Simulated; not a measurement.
The calculation used an electronic-structure code, DFT PBE, scalar-relativistic, plane waves, PAW. All cells share a 420 eV cutoff and Γ-centred k meshes spaced at most about 0.3 Å⁻¹ (about 0.25 or finer for metals, 2π included). No spin polarisation.

Each guess is relaxed in cell and atoms at zero pressure, on a coarse mesh first where it starts far from rest and then on a converged one. The steps can't lower the symmetry of the start, but it can rise. Energies are static (0 K, no zero-point motion).

Two unrelaxed guesses for MgSi₄N:

A.

```
Mg Si N
1.0
     3.63446    0.00000    0.00000
    -1.81723    3.14753    0.00000
     0.00000    0.00000    7.82397
Mg Si N
1 4 1
Direct
  0.00000 0.00000 0.00000
  0.00000 0.00000 0.66306
  0.00000 0.00000 0.33694
  0.33333 0.66667 0.00000
  0.66667 0.33333 0.00000
  0.00000 0.00000 0.50000
```

B.

```
Mg Si N
1.0
     2.54731   -4.28268    0.00000
     2.54731    4.28268    0.00000
     0.00000    0.00000    4.10815
Mg Si N
1 4 1
Direct
  0.00000 0.00000 0.50000
  0.16834 0.83166 0.00000
  0.83166 0.16834 0.00000
  0.00000 0.50000 0.50000
  0.50000 0.00000 0.50000
  0.50000 0.50000 0.00000
```

Question: Which guess leads to the lower structure, and by how much?

Answer: A ends lower, by 294 meV/atom. A: P6/mmm at 14.9 Å³/atom → P6/mmm at 26.3 Å³/atom; B: Cmmm at 14.9 Å³/atom → Cmmm at 16.6 Å³/atom. Counting Mg or Si atoms around N (for each partner element, those within 1.25 times its shortest distance or 1.15 times the sum of covalent radii, where it is the nearest in units of that sum or under 1.3; the shortest distance is added where it is long for a bond), the end of A has N 2 and the end of B has N 4 from 2.5 Å. The end of B holds Si–Si chains (shortest 2.15 Å); in the end of A the shortest Si–Si distance is 2.68 Å, near bonding range too. End of A. Conventional cell: a = 4.639 Å, c = 8.474 Å. Mg is surrounded by 8 Si at 2.60–2.68 Å; Si on a site of symmetry 6mm is surrounded by 1 N at 1.64 Å and 1 Mg at 2.60 Å; N has 2 Si at 1.64 Å; 1 more site not described. End of B. Conventional cell: a = 4.308 Å, b = 10.231 Å, c = 4.527 Å. Mg is surrounded by 4 Si at 2.61 Å, 4 Si at 2.78 Å and 4 N at 3.12 Å; Si on a site of symmetry m2m has 2 N at 2.52 Å, 1 Si at 2.60 Å, 2 Mg at 2.61 Å and 4 Si at 2.81 Å; N has 4 Si at 2.52 Å and 4 Mg at 3.12 Å; 1 more site not described.

Ends held by symmetry can be saddle points. Neither end is the lowest form computed: that has space group P6/mmm (No. 191) and lies 24 meV/atom below the better end. Even the lowest of the cells shown lies +0.75 eV/atom against the elements. Some candidate types were left out of the draw beforehand, so a known form may be missing.
